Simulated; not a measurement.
The calculation used DFT PBE, scalar-relativistic, plane waves, PAW, and for the lanthanide a 4f-in-core norm-conserving potential. Cutoff 770 eV, Γ-centred meshes of about 0.25 Å⁻¹ or finer for metals and 0.3 Å⁻¹ for insulators (2π included), Gaussian smearing. No spin polarisation.

Temperature and zero-point effects are left out.

Two forms of ErBe were relaxed alike.

A.

```yaml
crystal:
  lattice:
    - [3.09122, 0.00000, 0.00000]
    - [0.00000, 3.09122, 0.00000]
    - [0.00000, 0.00000, 7.85377]
  atoms:
    - { symbol: Er, position: [0.50000, 0.00000, 0.82104] }
    - { symbol: Er, position: [0.00000, 0.50000, 0.17896] }
    - { symbol: Be, position: [0.50000, 0.00000, 0.44271] }
    - { symbol: Be, position: [0.00000, 0.50000, 0.55729] }
```

B.

```yaml
crystal:
  lattice:
    - [3.63216, 0.00000, 0.00000]
    - [-1.81608, 3.14554, 0.00000]
    - [0.00000, 0.00000, 7.50274]
  atoms:
    - { symbol: Er, position: [0.33333, 0.66667, 0.25000] }
    - { symbol: Er, position: [0.66667, 0.33333, 0.75000] }
    - { symbol: Be, position: [0.00000, 0.00000, 0.00000] }
    - { symbol: Be, position: [0.00000, 0.00000, 0.50000] }
```

Task: Which is lower in energy, and by how much?

Result: A is lower, by 124 meV/atom. A has space group P4/nmm (No. 129), 18.8 Å³/atom and no gap on its mesh; B has space group P6_3/mmc (No. 194), 21.4 Å³/atom and no gap. Counting all near atoms (those within 1.25 times the shortest distance at each site; a plus sign parts nearer from farther groups), A has Er 9+4, Be 4 and B has Er 6, Be 6. The denser one is the lower, and pressure would at first widen the difference. Even the lower one lies +0.28 eV/atom against the reference forms of the elements (uncorrected), so neither is stable at this level. In A, around Er lie 5 Be at 2.97–3.01 Å, 4 Er at 3.09 Å and 4 Er at 3.56 Å; around Be lie 4 Be at 2.36 Å, 5 Er at 2.97–3.01 Å and 4 Be at 3.09 Å. In B, Er is surrounded by 6 Be at 2.81 Å and 6 Er at 3.63 Å; Be is surrounded by 6 Er at 2.81 Å. Both come from trial cells of a structure search, whose lowest cell (caesium chloride type, Pm-3m, 19.1 Å³/atom) lies 185 meV/atom below the lower of the two.

Cells relaxed within their symmetry can be saddle points. Some candidate types were left out of the draw beforehand, so a known form may be missing.

The lanthanide is trivalent by construction, without f bands, f moments or other valences.

Time and hardware: 3 of the runs behind this (PBE cell relaxation; inputs of 2 to 4 atoms) needed 76 s to 6.3 min of wall time each, on one thread of Intel Xeon at 2.5 GHz (Skylake/Cascade Lake). Launch command: `dft run input.yaml --threads 1 --pin off --max-ram 2816MiB --backend cpu --events-out ev --progress --plain --runs-dir out`. The hosts were shared, and the program was a development build.
